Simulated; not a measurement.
**Two states of EuPAu**

```
P Eu Au
1.0
     4.26118    0.03779    0.01933
    -2.09787    3.64535   -0.00184
     0.03701    0.01729    8.20152
P Eu Au
2 2 2
Cartesian
  0.0646 2.6248 2.1043
  2.4004 1.1933 6.2562
  0.0396 0.0654 0.0934
  0.1329 0.0245 3.9849
  0.0430 2.4061 5.9480
  1.9709 1.2589 2.3498
```

Single point with r2SCAN, with U_eff = 4.97 eV on Eu f (atomic projectors). Cutoff 500 eV, PAW datasets, 5×5×3 (shifted by 0.5, 0, 0.5 steps) k mesh, gaussian filling (width 0.0102 eV).

State A: Eu3 up, Eu4 up (collinear spin). State B: Eu3 up, Eu4 down (collinear spin).

Problem. Which state is lower, and how do they differ?

Solution. State A is lower by 3.5 meV an atom at zero smearing. So small a gap isn't resolved on this mesh where a state is a metal.

```tsv
state	free energy (meV/atom)	largest moment in a small sphere (μB)	net moment (μB/cell)	gap on mesh (eV)	pressure (GPa)	largest force (eV/Å)
A	0.0	6.92	14.11	metal	8.5	2.44
B	3.5	6.91	0.00	metal	8.6	2.44
```

Origin: a strained cell with displaced atoms, so it need not be a known compound. Caveats: the k mesh is coarse if the cell is a metal; atoms or cell far from equilibrium.

Cost: of two timed runs behind this (inputs of 6 atoms), the shorter needed 3.1 min of wall time and the longer 4.3 min, on one thread (processor not recorded). The program was a development build.
